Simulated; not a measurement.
A relaxed cell of Zr₃AlN₄ is given with its symmetry left out. The cell was found from a structure generator's guess, not taken from experiment.

Method: DFT PBE, scalar-relativistic, plane waves, PAW. Cutoff 420 eV, Γ-centred mesh, Gaussian smearing, no spin polarisation.

```
Zr Al N
1.0
     0.00000    4.47486    3.20670
     3.20394    0.00000    3.20670
     3.20394    4.47486    0.00000
Zr Al N
3 1 4
Direct
  0.74841 0.74841 0.75159
  0.24841 0.24841 0.25159
  0.49703 0.49703 0.50297
  0.97725 0.97725 0.02275
  0.99762 0.51376 0.00238
  0.51376 0.99762 0.48624
  0.22499 0.77248 0.22752
  0.77248 0.22499 0.77501
```

Energies over the elements count from the elements' standard structures at the same level (N₂ as a molecule), with no fitted energy shifts.

Problem. Find its symmetry and describe it.

Solution. Fmm2 (No. 42), with Zr and Al ordered on rock salt sites. Conventional cell: a = 6.408 Å, b = 8.950 Å, c = 6.413 Å. Zr on a site of symmetry 2 has 6 N at 2.24–2.28 Å, 4 Al at 3.12–3.26 Å and 8 Zr at 3.18–3.21 Å; around Zr on a site of symmetry mm2 lie 4 N at 2.27 Å, 2 N at 2.45 Å, 4 Al at 3.08–3.33 Å and 8 Zr at 3.18–3.19 Å; Al has 4 N at 2.03–2.10 Å, 2 N at 2.43 Å and 12 Zr at 3.08–3.33 Å; around N on its first site lie 1 Al at 2.10 Å, 4 Zr at 2.24–2.27 Å and 1 Al at 2.43 Å; 1 more site not described.

Problem. How far does it lie from the elements in energy?

Solution. −1.44 eV/atom.

Problem. Is it a metal?

Solution. Yes, bands cross the Fermi level on the 8×8×8 mesh.

The last run used an 8×8×8 mesh for its 8-atom cell and Gaussian smearing of 0.10 eV. Symmetry constrained the relaxation, so the result can be a saddle point. Another cell of the same search, in R-3m, lies 30 meV/atom lower, so this cell isn't the stable form at this level.

Wall-clock times with 8 atoms in the input, where recorded: PBE single point, 11 s; PBE cell relaxation (3 runs), 49 s to 1.8 min each. They ran on one thread of Intel Xeon 6975P-C (Granite Rapids). Launch command: `dft run input.yaml --threads 1 --pin off --max-ram 2560MiB --backend cpu --events-out ev --progress --plain --runs-dir out`. The times give a sense of scale, and aren't a controlled comparison. The hosts were shared with other jobs. The program was a development build.
